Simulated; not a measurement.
Method: DFT PBE, scalar-relativistic, plane waves, PAW. Cutoff 420 eV, Γ-centred meshes of about 0.25 Å⁻¹ or finer for metals and 0.3 Å⁻¹ for insulators (2π included), Gaussian smearing. No spin polarisation.

All energies are static (0 K, no zero-point motion).

Two forms of TaTl₃Ag₃ were relaxed alike.

A.

```xyz
7
Lattice="3.0573 1.7651 5.0230 -3.0573 1.7651 5.0230 0.0000 -3.5303 5.0230" Properties=species:S:1:pos:R:3 pbc="T T T"
Ta    0.0000    0.0000    0.0000
Tl   -1.5287   -0.8826    5.0230
Tl    0.0000    1.7651    5.0230
Tl    1.5287   -0.8826    5.0230
Ag    1.5287    0.8826    2.5115
Ag    0.0000   -1.7651    2.5115
Ag   -1.5287    0.8826    2.5115
```

B.

```xyz
7
Lattice="3.1637 1.8265 4.7058 -3.1637 1.8265 4.7058 0.0000 -3.6531 4.7058" Properties=species:S:1:pos:R:3 pbc="T T T"
Ta    0.0000    0.0000    0.0000
Tl    1.5818    0.9133    2.3529
Tl    0.0000   -1.8265    2.3529
Tl   -1.5818    0.9133    2.3529
Ag   -1.5818   -0.9133    4.7058
Ag    0.0000    1.8265    4.7058
Ag    1.5818   -0.9133    4.7058
```

Question: Which arrangement of the elements on these sites is preferred, and by what margin?

Answer: B is lower, by 45 meV/atom. The two share one framework of sites and differ in which element sits where. A has space group R-3m (No. 166), 23.2 Å³/atom and no gap on its mesh; B has space group R-3m (No. 166), 23.3 Å³/atom and no gap. Counting all near atoms (those within 1.25 times the shortest distance at each site), A and B both have Ta 12, Tl 10, Ag 10. Even the lower one lies +0.38 eV/atom against the reference forms of the elements (uncorrected), so neither is stable at this level. In A, Ta is surrounded by 6 Tl at 3.06 Å and 6 Ag at 3.07 Å; Tl is surrounded by 4 Tl at 3.06 Å, 2 Ta at 3.06 Å and 4 Ag at 3.07 Å; around Ag lie 4 Ag at 3.06 Å, 4 Tl at 3.07 Å and 2 Ta at 3.07 Å. In B, Ta is surrounded by 6 Tl at 2.98 Å and 6 Ag at 3.16 Å; Tl is surrounded by 4 Ag at 2.98 Å, 2 Ta at 2.98 Å and 4 Tl at 3.16 Å; Ag has 4 Tl at 2.98 Å, 2 Ta at 3.16 Å and 4 Ag at 3.16 Å. Both come from trial cells of a structure search, whose lowest cell (P-6m2, 23.1 Å³/atom) lies 22 meV/atom below the lower of the two.

These runs have no spin–orbit coupling, which can matter for Ta and Tl. A magnetic state wasn't ruled out in cells without spin, among them R-3m at 23.2 Å³/atom. Cells relaxed within their symmetry can be saddle points.

Timing: 3 of the runs behind this (PBE cell relaxation; inputs of 7 atoms) took 2.8 to 4.7 min of wall time each, on one thread of Intel Xeon at 2.5 GHz (Skylake/Cascade Lake). Launch command: `dft run input.yaml --threads 1 --pin off --max-ram 2560MiB --backend cpu --events-out ev --progress --plain --runs-dir out`. The hosts were shared, so the times are rough. The program was a development build.
